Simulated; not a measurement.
# TaAl3: one candidate of a structure search

The task: take a trial cell of TaAl3 to zero force and stress.

Program: an electronic-structure code. Level of theory: DFT PBE, scalar-relativistic, plane waves, PAW. These are calculated values, not measurements.

## Step 1: Starting point

Symmetry: Im-3m, No. 229, cubic system. The conventional cell has a = 5.368 Å, b = 5.368 Å, c = 5.368 Å, α = 90.00°, β = 90.00°, γ = 90.00°. Around Ta (site symmetry m-3m) lie 6 Al at 2.68 Å. Al (site symmetry 4/mmm) is surrounded by 2 Ta at 2.68 Å and 4 Al at 2.68 Å.

As a file:

```cif
data_structure
_symmetry_space_group_name_H-M 'P 1'
_symmetry_Int_Tables_number 1
_cell_length_a 4.6488
_cell_length_b 4.6488
_cell_length_c 4.6488
_cell_angle_alpha 109.471
_cell_angle_beta 109.471
_cell_angle_gamma 109.471
_cell_volume 77.34
loop_
_atom_site_label
_atom_site_type_symbol
_atom_site_fract_x
_atom_site_fract_y
_atom_site_fract_z
_atom_site_occupancy
Ta1 Ta 0.00000 0.00000 0.00000 1
Al1 Al 0.00000 0.50000 0.50000 1
Al2 Al 0.50000 0.00000 0.50000 1
Al3 Al 0.50000 0.50000 0.00000 1
```

Recipe of the guess: random cell by space group and Wyckoff sites (Im-3m, No. 229). Its size is a rough estimate.

## Step 2: A first look at the guess

Input file input.yaml:

```yaml
crystal:
  lattice:
    - [-2.68397013, 2.68397013, 2.68397013]
    - [2.68397013, -2.68397013, 2.68397013]
    - [2.68397013, 2.68397013, -2.68397013]
  atoms:
    - { symbol: Ta, position: [0.0, 0.0, 0.0] }
    - { symbol: Al, position: [0.0, 0.5, 0.5] }
    - { symbol: Al, position: [0.5, 0.0, 0.5] }
    - { symbol: Al, position: [0.5, 0.5, 0.0] }
basis:
  ecutwfc: 420
kpoints:
  mp_grid: { grid: [4, 4, 4] }
hamiltonian:
  xc: pbe
scf:
  occupations: { method: gaussian, width: 0.1 }
  lower_state_search: "off"
output:
  forces: true
  stress: true
  eigenvalues: true
```

Started as:

```bash
$ dft run input.yaml --threads 1 --pin off --max-ram 2560MiB --backend cpu --events-out ev --progress --plain --runs-dir out
```

What it wrote:

```text
Warning: RAYON_NUM_THREADS=1 ignored (pool sized by the plan → 1); use --threads N
Engine: dft, x86_64-unknown-linux-gnu
Pseudopotentials: kind: paw
Pseudopotential: Ta, paw, valence charge 13, recommended cutoff 420 eV (normal), Ta.paw
Pseudopotential: Al, paw, valence charge 3, recommended cutoff 420 eV (normal), Al.paw
Functional definition: PBE
  parameter kappa = 0.804
  parameter beta = 0.06672455060314922
  exchange = pbe_x(kappa = kappa, mu = beta*pi^2/3)
  correlation = pbe_c(beta = beta)
Crystal: 4 atoms, lattice volume = 77.338 Å³
Basis set: ecut = 420 eV, 1505 PW (Γ), exchange–correlation on 64×64×64 points (8 copies of the dense FFT grid, shifted against one another)
Bands: 15, of which v1, the nominal top of the filled ones, is band 11 counted from 1 (10 counted from 0)
Symmetry: 48 space group operations
Space group: Im-3m (ITA 229), of the structure as read, at distance tolerance 4.3e-5 Å
k-points: 8 of 64
Non-local potential: Ta, projectors of the file, l = 0: 3, l = 1: 2, l = 2: 2, l = 3: 1
Non-local potential: Al, projectors of the file, l = 0: 2, l = 1: 2, l = 2: 1
PAW form: soft (Blöchl's): semilocal exchange-correlation on the pseudo side does not see the compensation charge
PAW one-centre angular grid: Ta, 590 points (default); XC on 64 Gauss nodes
PAW one-centre angular grid: Al, 110 points (default); XC on 64 Gauss nodes
Initial density: superposition of atomic densities (neutral atoms: chi_scale 0, normalization atom), corrected by the library's trained network
Initial wavefunctions: pseudopotential atomic-orbital guess
Functional: x = pbe(κ = 0.804, μ = 0.2195149727645171), c = pbe(β = 0.06672455060314922)
SCF iter   1: F=—  HF=-11541.679486 eV  |F-HF|=—  |Δ(HF+E_count)|=         —  Δρ=8.82e-3  dr2=1.55e-1  ethr=1.77e-3  ⟨swp⟩=5.5  Hψ=680  notcnv=0
preconditioner: auto → none  [insulator: Δε(μ)=0.151 eV  Ē_g=4.696 eV  σ=0.100 eV  W_gap=0.67  n_scr=12 (ndim 8)  ℏωp=15.8 eV  f_vac=0.000  D(μ)=3.05/eV (n_scr^D=18)  ε∞_Penn≈12.3]
SCF iter   2: F=—  HF=-11541.650672 eV  |F-HF|=—  |Δ(HF+E_count)|=   2.88e-2  Δρ=2.01e-3  dr2=1.71e-3  ethr=7.05e-4  ⟨swp⟩=1.9  Hψ=197  notcnv=0  defer=1
SCF iter   3: F=—  HF=-11541.650836 eV  |F-HF|=—  |Δ(HF+E_count)|=   1.64e-4  Δρ=8.76e-4  dr2=2.62e-4  ethr=7.76e-6  ⟨swp⟩=2.0  Hψ=149  notcnv=0  defer=1
SCF iter   4: F=—  HF=-11541.650935 eV  |F-HF|=—  |Δ(HF+E_count)|=   9.96e-5  Δρ=4.31e-5  dr2=7.90e-7  ethr=1.19e-6  ⟨swp⟩=2.6  Hψ=213  notcnv=0  defer=1
SCF iter   5: F=—  HF=-11541.651019 eV  |F-HF|=—  |Δ(HF+E_count)|=   8.35e-5  Δρ=8.52e-6  dr2=6.01e-8  ethr=3.59e-9  ⟨swp⟩=2.0  Hψ=198  notcnv=0  defer=1
SCF iter   6: F=-11541.651019 eV  HF=-11541.651019 eV  |F-HF|=1.53e-10  |Δ(HF+E_count)|=   3.24e-9  Δρ=1.26e-6  dr2=9.36e-10  ethr=2.73e-10  ⟨swp⟩=3.2  Hψ=517  notcnv=0
SCF 1 converged in 6 iterations: F = -11541.651019 eV  dr2 = 9.36e-10
SCF converged after 6 iterations
Free energy (F): -11541.651019 eV
Harris-Foulkes:  -11541.651019 eV  (|F-HF|=1.53e-10)
Internal energy: -11541.628125 eV  (E = F + TS)
E sigma→0 (E₀):  -11541.639572 eV
Entropy (-TS):   -0.022894 eV (-5.724 meV/atom)
Fermi energy:    8.908145 eV
--- Per-component energies (eV) ---
  E_band       = -193.982247
  E_kinetic    = 428.928043
  E_local      = -1073.017284  (includes V_loc(G=0)·N_el)
  E_nonlocal   = 48.690686
  E_hartree    = 405.794004
  E_xc         = -334.494958
  E_vxc        = -286.553341  (∫ρ·V_xc dr)
  E_paw        = -9798.743398  (= ΣΔE_a)
  E_vpaw       = -123.619186  (= ΣTr[D̂ρ^β])
  E_aug_tail   = 0.000151  (compensation charges beyond the density's cutoff)
  E_ewald      = -1218.785368
  E_smearing   = -0.022894  (= −TS)
  E_closure    = 0.000000  (closes the sum)
  Σ components = -11541.651019   (vs F -11541.651019, Δ=0.00e0)
--- Forces (eV/Å), atoms counted from 1 ---
  atom   1  Ta    -0.00000000     0.00000000    -0.00000000
  atom   2  Al    -0.00000000    -0.00000000    -0.00000000
  atom   3  Al     0.00000000    -0.00000000    -0.00000000
  atom   4  Al     0.00000000    -0.00000000    -0.00000000
  max |Σ_I F_I| component: 3.26e-31 eV/Å
--- Stress (GPa, compression-positive) ---
        3.885282      -0.000000      -0.000000
        0.000000       3.885282       0.000000
       -0.000000       0.000000       3.885282
  P = ⅓ Tr σ = 3.8853 GPa (38.853 kbar)
--- Band table (eV; the first three rows and the last of 8) ---
  k-point 0: bands = ["-59.1770", "-25.6850", "-25.6850", "-25.6850", "-0.5720", "6.6821", "6.6821", "7.8031", "7.8031", "7.8031", "8.2089", "8.2089", "8.2089", "10.5238", "10.5238"]
  k-point 1: bands = ["-59.1769", "-25.6881", "-25.6859", "-25.6855", "0.1190", "4.6265", "6.3733", "6.4178", "7.1499", "8.0810", "8.5413", "8.6572", "9.8793", "10.2509", "10.4042"]
  k-point 2: bands = ["-59.1769", "-25.6911", "-25.6869", "-25.6861", "1.9930", "2.0816", "5.8185", "6.2726", "6.5800", "7.4256", "8.5282", "8.8921", "9.7420", "11.8461", "11.9970"]
  k-point 7: bands = ["-59.1769", "-25.6888", "-25.6888", "-25.6888", "2.8901", "2.8901", "5.3446", "5.3446", "5.3446", "5.8248", "9.3624", "9.3624", "9.3624", "11.3592", "11.3592"]
```

Run time: 0.81 s. Hardware: 1 thread of Intel Xeon at 2.70GHz, shared host; peak memory 0.32 GiB.

From the probe: pressure 3.9 GPa, largest force 0.00 eV/Å, gap on this mesh none (metal). A guess like this is first relaxed loosely on the coarse mesh.

## Step 3: Coarse relaxation

input.yaml, as its differences from that of step 2:

```diff
@@ -23 +23,6 @@
   eigenvalues: true
+relax:
+  adjacent_minimum: "off"
+  f_tol: 0.04
+  max_steps: 70
+  cell: { stress_tol: 0.4 }
```

Started as:

```bash
$ dft run input.yaml --threads 1 --pin off --max-ram 2560MiB --backend cpu --events-out ev --progress --plain --runs-dir out
```

What it wrote:

```text
Warning: RAYON_NUM_THREADS=1 ignored (pool sized by the plan → 1); use --threads N
[... 9 set-up lines as earlier in the session ...]
Crystal: 4 atoms, lattice volume = 77.338 Å³
Basis set: ecut = 420 eV, 1505 PW (Γ), exchange–correlation on 64×64×64 points (8 copies of the dense FFT grid, shifted against one another)
Bands: 15, of which v1, the nominal top of the filled ones, is band 11 counted from 1 (10 counted from 0)
[... 2 set-up lines as earlier in the session ...]
k-points: 8 of 64
[... 8 set-up lines as earlier in the session ...]
SCF iter   1: F=—  HF=-11541.679486 eV  |F-HF|=—  |Δ(HF+E_count)|=         —  Δρ=8.82e-3  dr2=1.55e-1  ethr=1.77e-3  ⟨swp⟩=5.5  Hψ=680  notcnv=0
preconditioner: auto → none  [insulator: Δε(μ)=0.151 eV  Ē_g=4.696 eV  σ=0.100 eV  W_gap=0.67  n_scr=12 (ndim 8)  ℏωp=15.8 eV  f_vac=0.000  D(μ)=3.05/eV (n_scr^D=18)  ε∞_Penn≈12.3]
SCF iter   2: F=—  HF=-11541.650672 eV  |F-HF|=—  |Δ(HF+E_count)|=   2.88e-2  Δρ=2.01e-3  dr2=1.71e-3  ethr=7.05e-4  ⟨swp⟩=1.9  Hψ=197  notcnv=0  defer=1
SCF iter   3: F=—  HF=-11541.650836 eV  |F-HF|=—  |Δ(HF+E_count)|=   1.64e-4  Δρ=8.76e-4  dr2=2.62e-4  ethr=7.76e-6  ⟨swp⟩=2.0  Hψ=149  notcnv=0  defer=1
SCF iter   4: F=—  HF=-11541.650935 eV  |F-HF|=—  |Δ(HF+E_count)|=   9.96e-5  Δρ=4.31e-5  dr2=7.90e-7  ethr=1.19e-6  ⟨swp⟩=2.6  Hψ=213  notcnv=0  defer=1
SCF iter   5: F=—  HF=-11541.651019 eV  |F-HF|=—  |Δ(HF+E_count)|=   8.35e-5  Δρ=8.52e-6  dr2=6.01e-8  ethr=3.59e-9  ⟨swp⟩=2.0  Hψ=198  notcnv=0  defer=1
SCF iter   6: F=-11541.651019 eV  HF=-11541.651019 eV  |F-HF|=1.53e-10  |Δ(HF+E_count)|=   3.24e-9  Δρ=1.26e-6  dr2=9.36e-10  ethr=2.73e-10  ⟨swp⟩=3.2  Hψ=517  notcnv=0
SCF 1 converged in 6 iterations: F = -11541.651019 eV  dr2 = 9.36e-10
relax step   1: F+E_penalty+E_count = -11541.65101870 eV  Δ(F+E_penalty+E_count) = +0.000e0 eV  max|allowed force component| = 1.124e-30 eV/Å  Δτ_max = 0.0000 Å  P = +3.885 GPa  Ω = 77.338 Å³  (6 SCF iters, dr2 threshold 1.00e-7 eV, accepted)
Crystal: 4 atoms, lattice volume = 82.460 Å³
Basis set: ecut = 420 eV, 1553 PW (Γ), exchange–correlation on 64×64×64 points (8 copies of the dense FFT grid, shifted against one another)
Initial density: handed on by an earlier stage of this run
Initial wavefunctions: those handed on with the density
iter 1 solved again at ethr=5.72e-5 eV; its pass at ethr=3.10e-3 eV (dr2=1.26e-2 eV) is discarded
SCF iter   1: F=—  HF=-11541.690139 eV  |F-HF|=—  |Δ(HF+E_count)|=         —  Δρ=2.50e-3  dr2=1.25e-2  ethr=5.72e-5  ⟨swp⟩=1.0  Hψ=836  notcnv=0
preconditioner: auto → none  [insulator: Δε(μ)=0.152 eV  Ē_g=4.441 eV  σ=0.100 eV  W_gap=0.63  n_scr=12 (ndim 8)  ℏωp=15.3 eV  f_vac=0.000  D(μ)=2.11/eV (n_scr^D=12)  ε∞_Penn≈12.9]
SCF iter   2: F=—  HF=-11541.687247 eV  |F-HF|=—  |Δ(HF+E_count)|=   2.89e-3  Δρ=7.08e-4  dr2=2.80e-4  ethr=5.66e-5  ⟨swp⟩=2.1  Hψ=160  notcnv=0
SCF iter   3: F=—  HF=-11541.687104 eV  |F-HF|=—  |Δ(HF+E_count)|=   1.43e-4  Δρ=2.67e-4  dr2=3.61e-5  ethr=1.27e-6  ⟨swp⟩=1.8  Hψ=153  notcnv=0
iter 4 did not close the SCF: its close was put off for the readings that it lacked (scf_convergence_deferred on its scf_iter line)
SCF iter   4: F=-11541.687084 eV  HF=-11541.687084 eV  |F-HF|=1.34e-7  |Δ(HF+E_count)|=   2.01e-5  Δρ=1.30e-5  dr2=1.81e-7  ethr=1.64e-7  ⟨swp⟩=2.0  Hψ=152  notcnv=0
iter 5 did not close the SCF: its close was put off for the readings that it lacked (scf_convergence_deferred on its scf_iter line)
SCF iter   5: F=-11541.687084 eV  HF=-11541.687084 eV  |F-HF|=2.91e-10  |Δ(HF+E_count)|=   2.10e-8  Δρ=2.59e-6  dr2=4.50e-9  ethr=8.21e-10  ⟨swp⟩=2.6  Hψ=209  notcnv=0
SCF iter   6: F=-11541.687084 eV  HF=-11541.687084 eV  |F-HF|=3.64e-11  |Δ(HF+E_count)|=  4.87e-10  Δρ=2.81e-7  dr2=5.66e-11  ethr=2.04e-11  ⟨swp⟩=1.9  Hψ=306  notcnv=0
SCF 2 converged in 6 iterations: F = -11541.687084 eV  dr2 = 5.66e-11
relax step   2: F+E_penalty+E_count = -11541.68708375 eV  Δ(F+E_penalty+E_count) = -3.607e-2 eV  max|allowed force component| = 7.536e-30 eV/Å  Δτ_max = 0.0000 Å  P = -1.321 GPa  Ω = 82.460 Å³  energy of the carried Pulay correction = -1.364e-3 eV  (6 SCF iters, dr2 threshold 4.00e-7 eV, accepted)
Crystal: 4 atoms, lattice volume = 81.097 Å³
iter 1 solved again at ethr=2.75e-6 eV; its pass at ethr=3.10e-3 eV (dr2=6.05e-4 eV) is discarded
SCF iter   1: F=—  HF=-11541.693504 eV  |F-HF|=—  |Δ(HF+E_count)|=         —  Δρ=5.87e-4  dr2=6.12e-4  ethr=2.75e-6  ⟨swp⟩=2.0  Hψ=746  notcnv=0
preconditioner: auto → Kerker (q_TF=auto, 2.195 Å⁻¹)  [metal: Δε(μ)=0.101 eV  Ē_g=4.473 eV  σ=0.100 eV  W_gap=0.44  n_scr=12 (ndim 8)  ℏωp=15.4 eV  f_vac=0.000  D(μ)=3.00/eV (n_scr^D=18)]
SCF iter   2: F=—  HF=-11541.693368 eV  |F-HF|=—  |Δ(HF+E_count)|=   1.36e-4  Δρ=2.38e-4  dr2=4.27e-5  ethr=2.75e-6  ⟨swp⟩=2.0  Hψ=154  notcnv=0
SCF iter   3: F=—  HF=-11541.693407 eV  |F-HF|=—  |Δ(HF+E_count)|=   3.96e-5  Δρ=1.04e-4  dr2=7.97e-6  ethr=1.94e-7  ⟨swp⟩=1.5  Hψ=149  notcnv=0
SCF iter   4: F=-11541.693405 eV  HF=-11541.693405 eV  |F-HF|=1.76e-7  |Δ(HF+E_count)|=   2.21e-6  Δρ=2.03e-5  dr2=3.57e-7  ethr=1.82e-9  ⟨swp⟩=3.4  Hψ=484  notcnv=0
SCF 3 converged in 4 iterations: F = -11541.693405 eV  dr2 = 3.57e-7
relax step   3: F+E_penalty+E_count = -11541.69340471 eV  Δ(F+E_penalty+E_count) = -6.321e-3 eV  max|allowed force component| = 8.973e-31 eV/Å  Δτ_max = 0.0000 Å  P = -0.065 GPa  Ω = 81.097 Å³  energy of the carried Pulay correction = -1.009e-3 eV  (4 SCF iters, dr2 threshold 4.00e-7 eV, accepted)
Initial wavefunctions: pseudopotential atomic-orbital guess (no wavefunctions were taken with the density)
iter 1 solved again at ethr=6.78e-9 eV; its pass at ethr=3.10e-3 eV (dr2=1.49e-6 eV) is discarded
SCF iter   1: F=—  HF=-11541.694629 eV  |F-HF|=—  |Δ(HF+E_count)|=         —  Δρ=2.02e-4  dr2=1.37e-6  ethr=6.78e-9  ⟨swp⟩=3.2  Hψ=1065  notcnv=0
preconditioner: auto → Kerker (q_TF=auto, 2.195 Å⁻¹)  [metal: Δε(μ)=0.107 eV  Ē_g=4.477 eV  σ=0.100 eV  W_gap=0.47  n_scr=12 (ndim 8)  ℏωp=15.4 eV  f_vac=0.000  D(μ)=2.91/eV (n_scr^D=18)]
SCF iter   2: F=—  HF=-11541.694776 eV  |F-HF|=—  |Δ(HF+E_count)|=   1.47e-4  Δρ=1.03e-4  dr2=3.01e-7  ethr=6.24e-9  ⟨swp⟩=1.6  Hψ=147  notcnv=0
SCF iter   3: F=—  HF=-11541.694806 eV  |F-HF|=—  |Δ(HF+E_count)|=   2.95e-5  Δρ=1.00e-5  dr2=3.51e-8  ethr=1.37e-9  ⟨swp⟩=1.8  Hψ=162  notcnv=0
SCF iter   4: F=-11541.694806 eV  HF=-11541.694806 eV  |F-HF|=1.32e-8  |Δ(HF+E_count)|=   1.97e-7  Δρ=2.55e-6  dr2=1.35e-9  ethr=1.16e-11  ⟨swp⟩=3.1  Hψ=493  notcnv=0
SCF 4 converged in 4 iterations: F = -11541.694806 eV  dr2 = 1.35e-9
relax step   4: F+E_penalty+E_count = -11541.69480590 eV  Δ(F+E_penalty+E_count) = -1.401e-3 eV  max|allowed force component| = 4.530e-31 eV/Å  Δτ_max = 0.0000 Å  P = -0.038 GPa  Ω = 81.097 Å³  stress off target by 3.83e-2 GPa  SCF on the basis re-selected at this cell (its energy is not comparable with the rows above)  (4 SCF iters)
basis re-selected at this cell: Δ(F+E_penalty+E_count) = -1.401e-3 eV, ΔP = +0.027 GPa vs the last step (what re-selecting the basis moved, of the pressure what is left beyond the Pulay correction that the steps carried, after the strain that the cell walked since its last selection, with what the two solves' SCF thresholds leave and, on support functions, any second-order correction that the steps lacked; it is no measure of the basis error at this ecutwfc). This SCF's stress stands 3.83e-2 GPa from its target on what of the cell is left free (relax.cell.stress_tol is 4.00e-1 GPa) and its largest allowed force component is 4.53e-31 eV/Å (relax.f_tol is 4.00e-2 eV/Å): within both
SCF converged after 4 iterations
Free energy (F): -11541.694806 eV
Harris-Foulkes:  -11541.694806 eV  (|F-HF|=1.32e-8)
Internal energy: -11541.680247 eV  (E = F + TS)
E sigma→0 (E₀):  -11541.687527 eV
Entropy (-TS):   -0.014559 eV (-3.640 meV/atom)
Fermi energy:    8.322978 eV
--- Per-component energies (eV) ---
  E_band       = -205.713130
  E_kinetic    = 425.848842
  E_local      = -1097.161370  (includes V_loc(G=0)·N_el)
  E_nonlocal   = 47.930797
  E_hartree    = 412.806010
  E_xc         = -333.164219
  E_vxc        = -284.801610  (∫ρ·V_xc dr)
  E_paw        = -9798.285731  (= ΣΔE_a)
  E_vpaw       = -123.142153  (= ΣTr[D̂ρ^β])
  E_aug_tail   = 0.000142  (compensation charges beyond the density's cutoff)
  E_ewald      = -1199.654719
  E_smearing   = -0.014559  (= −TS)
  E_closure    = -0.000000  (closes the sum)
  Σ components = -11541.694806   (vs F -11541.694806, Δ=0.00e0)
--- Forces (eV/Å), atoms counted from 1 ---
  atom   1  Ta    -0.00000000     0.00000000    -0.00000000
  atom   2  Al     0.00000000    -0.00000000    -0.00000000
  atom   3  Al     0.00000000    -0.00000000    -0.00000000
  atom   4  Al     0.00000000    -0.00000000    -0.00000000
  max |Σ_I F_I| component: 8.18e-31 eV/Å
--- Stress (GPa, compression-positive) ---
       -0.038254      -0.000000      -0.000000
        0.000000      -0.038254       0.000000
        0.000000      -0.000000      -0.038254
  P = ⅓ Tr σ = -0.0383 GPa (-0.383 kbar)
--- Band table (eV; the first three rows and the last of 8) ---
  k-point 0: bands = ["-59.8584", "-26.3411", "-26.3411", "-26.3411", "-0.8547", "6.1276", "6.1276", "7.3760", "7.3760", "7.3760", "7.7078", "7.7078", "7.7078", "9.8611", "9.8611"]
  k-point 1: bands = ["-59.8584", "-26.3435", "-26.3418", "-26.3415", "-0.1895", "4.1832", "5.8825", "5.9766", "6.6514", "7.6179", "7.9863", "8.0744", "9.2672", "9.6129", "9.8147"]
  k-point 2: bands = ["-59.8584", "-26.3458", "-26.3426", "-26.3419", "1.6083", "1.7223", "5.4413", "5.7781", "6.0068", "6.9341", "8.0060", "8.3312", "9.1586", "11.1053", "11.2757"]
  k-point 7: bands = ["-59.8584", "-26.3440", "-26.3440", "-26.3440", "2.4772", "2.4772", "4.9409", "4.9409", "4.9409", "5.2406", "8.8165", "8.8165", "8.8165", "10.6640", "10.6640"]
--- Relaxed structure (3 steps of the walk, 3 accepted, 1 SCFs on fresh bases) ---
  F+E_penalty+E_count = -11541.69480590 eV   max|allowed force component| = 4.530e-31 eV/Å   (the final SCF, on the basis selected at the relaxed cell)
  cell:  # Å, volume = 81.0972 Å³
    - [-2.726770854477235, 2.726770854477235, 2.726770854477235]
    - [2.726770854477235, -2.726770854477235, 2.726770854477235]
    - [2.726770854477235, 2.726770854477235, -2.726770854477235]
  atoms:
    - { symbol: Ta, position: [5.886296534553026e-36, -9.903927502620132e-36, -9.249894554339097e-36] }
    - { symbol: Al, position: [-5.611460979480027e-35, 0.5, 0.5] }
    - { symbol: Al, position: [0.5, -7.503270408448514e-35, 0.5] }
    - { symbol: Al, position: [0.5, 0.5, -4.434201672570141e-35] }
```

Run time: 3.2 s. Hardware: 1 thread of Intel Xeon at 2.70GHz, shared host; peak memory 0.34 GiB.

Relaxation path:

```
step  E - E(step 1) (eV/cell)  largest force component (eV/Å)  pressure (GPa)  volume (Å³)
   1                   0.0000                          0.0000            3.89        77.34
   2                  -0.0361                          0.0000           -1.32        82.46
   3                  -0.0424                          0.0000           -0.07        81.10
   4                  -0.0438                          0.0000           -0.04        81.10
```

Step 1 is the start. Step 4 repeats the geometry before it on a plane-wave basis chosen anew for that cell, so its energy need not be comparable with the rows above.

Lengths and angles in the start's conventional setting:

|  | before | after | change |
| --- | --- | --- | --- |
| a (Å) | 5.368 | 5.454 | +1.6 % |
| b (Å) | 5.368 | 5.454 | +1.6 % |
| c (Å) | 5.368 | 5.454 | +1.6 % |
| volume (Å³/atom) | 19.33 | 20.27 | +4.9 % |
| shortest distance (Å) | 2.684 | 2.727 | +1.6 % |
| space group (0.01 Å) | Im-3m | Im-3m | same |

Forces and stress were held to the start's 48 operations: a distortion of lower symmetry was not tested.

(Continued in part 2 of 2.)
